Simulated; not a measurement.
Calculated with an electronic-structure code: OsO2, relaxation

The command:

```bash
dft run input.yaml --threads 2 --pin off --max-ram 4096MiB --backend cpu --events-out ev --progress --plain --runs-dir out
```

input.yaml:

```yaml
crystal:
  lattice:
    - [4.58894567, 0.0, 0.0]
    - [0.0, 4.58894567, 0.0]
    - [0.0, 0.0, 3.01655113]
  atoms:
    - { symbol: Os, position: [0.0, 0.0, 0.0], spin: 4.0 }
    - { symbol: Os, position: [0.5, 0.5, 0.5], spin: 4.0 }
    - { symbol: O, position: [0.304, 0.304, 0.0] }
    - { symbol: O, position: [0.696, 0.696, 0.0] }
    - { symbol: O, position: [0.804, 0.196, 0.5] }
    - { symbol: O, position: [0.196, 0.804, 0.5] }
kpoints:
  mp_grid: { grid: [5, 5, 8], shift: [0, 0, 0] }
magnetization:
  spin_polarized: true
scf:
  occupations: { method: fermi_dirac, width: 0.0204 }
  lower_state_search: "off"
hamiltonian:
  pseudopotentials: { kind: paw }
  xc: lda
  hubbard:
    projectors: all-electron-ortho-atomic
    sites: [{ species: Os, l: d, u_eff: 1.92 }]
basis:
  ecutwfc: 420
  fft_grid_basis: typed
relax:
  max_steps: 60
output:
  forces: true
  stress: true
  eigenvalues: true
  bader: true
  populations: true
  elf: true
  write_potential: true
  volumetric_format: npy
  dos:
    e_range: [-12, 8]
    de: 0.05
    projected: { site_lists: { O: [O], Os: [Os] } }
  write_density: true
checkpoint:
  read: saved_state
```

Origin of the cell: a known structure type with other elements, at an estimated volume, so it need not be a known compound.

The saved state is a converged single point of the same cell.

Steps:

```
step  ΔF (meV/atom)  max force component (eV/Å)  SCF iterations  step was
   1            0.0                       0.330               9  accepted
   2           -2.3                       0.168               4  accepted
   3           -3.1                       0.007               5  accepted
   4           -3.1                       0.007               2  accepted
```

Step 1, with forces in eV/Å:

```xyz
6
Lattice="4.589 0.000 0.000 0.000 4.589 0.000 0.000 0.000 3.017" Properties=species:S:1:pos:R:3:forces:R:3 pbc="T T T" step=1
Os    0.000    0.000    0.000    0.000    0.000    0.000
Os    2.294    2.294    1.508    0.000    0.000    0.000
O     1.395    1.395    0.000   -0.330   -0.330    0.000
O     3.194    3.194    0.000    0.330    0.330    0.000
O     3.690    0.899    1.508   -0.330    0.330    0.000
O     0.899    3.690    1.508    0.330   -0.330    0.000
```

Step 2, with forces in eV/Å:

```xyz
6
Lattice="4.589 0.000 0.000 0.000 4.589 0.000 0.000 0.000 3.017" Properties=species:S:1:pos:R:3:forces:R:3 pbc="T T T" step=2
Os    0.000    0.000    0.000    0.000    0.000    0.000
Os    2.294    2.294    1.508    0.000    0.000    0.000
O     1.388    1.388    0.000   -0.168   -0.168    0.000
O     3.201    3.201    0.000    0.168    0.168    0.000
O     3.682    0.906    1.508   -0.168    0.168    0.000
O     0.906    3.682    1.508    0.168   -0.168    0.000
```

Step 4, with forces in eV/Å:

```xyz
6
Lattice="4.589 0.000 0.000 0.000 4.589 0.000 0.000 0.000 3.017" Properties=species:S:1:pos:R:3:forces:R:3 pbc="T T T" step=4
Os    0.000    0.000    0.000    0.000    0.000    0.000
Os    2.294    2.294    1.508    0.000    0.000    0.000
O     1.381    1.381    0.000    0.007    0.007    0.000
O     3.208    3.208    0.000   -0.007   -0.007    0.000
O     3.675    0.914    1.508    0.007   -0.007    0.000
O     0.914    3.675    1.508   -0.007    0.007    0.000
```

```
Free energy lowered by  : 3.1 meV/atom
Final pressure          : -3.70 GPa
Relaxation steps listed : 4
Gap on the mesh         : none (metal)
```

Caveats: a starting moment was lost; no moments, though an odd count or open d shells may carry them; no spin-orbit coupling, though heavy elements are present; the SCF threshold is looser than advised for a stress; the relaxation held the start's symmetry, so the end may be a saddle point.

Time: 41 s on 2 threads of AMD EPYC 7B13 (Zen 3) (shared host), peak memory 0.5 GiB, from a saved density.
